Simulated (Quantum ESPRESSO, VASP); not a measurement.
This is a calculation of TlSnF for Quantum ESPRESSO 7.5. The cell comes from a database or a generator and needn't be the stable form of this composition.

File pw.in:

```
&CONTROL
  calculation = 'scf'
  prefix = 'pwscf'
  outdir = './tmp'
  pseudo_dir = './pseudo'
  tprnfor = .true.
  tstress = .true.
  disk_io = 'nowf'
/
&SYSTEM
  ibrav = 0
  nat = 3
  ntyp = 3
  ecutwfc = 60
  ecutrho = 480
  nbnd = 25
  occupations = 'smearing'
  smearing = 'fd'
  degauss = 0.00367493
/
&ELECTRONS
  conv_thr = 6d-10
  electron_maxstep = 120
  mixing_beta = 0.5
/
ATOMIC_SPECIES
Tl   204.3800 Tl_pbe_v1.2.uspp.F.UPF
Sn   118.7100 Sn_pbe_v1.uspp.F.UPF
F     18.9984 f_pbe_v1.4.uspp.F.UPF
CELL_PARAMETERS angstrom
   3.6304507400    0.0000000000    0.0000000000
  -1.8152253700    3.1440625700    0.0000000000
   0.0000000000    0.0000000000    6.1444240300
ATOMIC_POSITIONS crystal
Tl     0.3333333300    0.6666666700    0.0076460600
Sn     0.0000000000    0.0000000000    0.7577104000
F      0.6666666700    0.3333333300    0.2346445500
K_POINTS automatic
8 8 5 0 0 0
```

Potentials or basis: SSSP 1.3 efficiency PBE.

The run is started by

```bash
$ OMP_NUM_THREADS=1 pw.x -in pw.in > pw.out
```

What does the same run look like in VASP 6.6.1? Potentials or basis there: PBE PAW files F, Sn_d, Tl_d, 520 eV.

As run (cutoffs and basis follow the program's own potentials, and thresholds, step limits or extra output files can differ):

The input INCAR:

```
PREC = Accurate
ENCUT = 520
EDIFF = 1E-7
ISMEAR = -1
SIGMA = 0.05
LREAL = False
LASPH = True
NELM = 100
ALGO = Normal
ISIF = 2
LWAVE = False
LCHARG = False
GGA = PE
NBANDS = 24
```

File KPOINTS:

```
regular mesh
0
Gamma
  8 8 5
```

File POSCAR:

```
TlSnF
1.0
    3.6304507400      0.0000000000      0.0000000000
   -1.8152253700      3.1440625700      0.0000000000
    0.0000000000      0.0000000000      6.1444240300
Tl Sn F
1 1 1
Direct
    0.3333333300      0.6666666700      0.0076460600
    0.0000000000      0.0000000000      0.7577104000
    0.6666666700      0.3333333300      0.2346445500
```

Potentials or basis: VASP PAW PBE potentials, release 64 (Tl_d, Sn_d, F).

Run with:

```console
$ cat potpaw_PBE.64/Tl_d/POTCAR potpaw_PBE.64/Sn_d/POTCAR potpaw_PBE.64/F/POTCAR > POTCAR
$ mpirun -np 1 vasp_std > vasp.out
```

Both were run:

|  | Quantum ESPRESSO | VASP |
| --- | --- | --- |
| Pressure | 17.7 GPa | 17.8 GPa |
| Largest force | 5.459 eV/Å | 5.455 eV/Å |

The cell lies far from this level's equilibrium.

Pressure is positive in compression.

Wall times: PBE single point in Quantum ESPRESSO, 59 s on one thread of AMD EPYC 7R43 (Zen 3). The hosts were shared, so the times are rough.
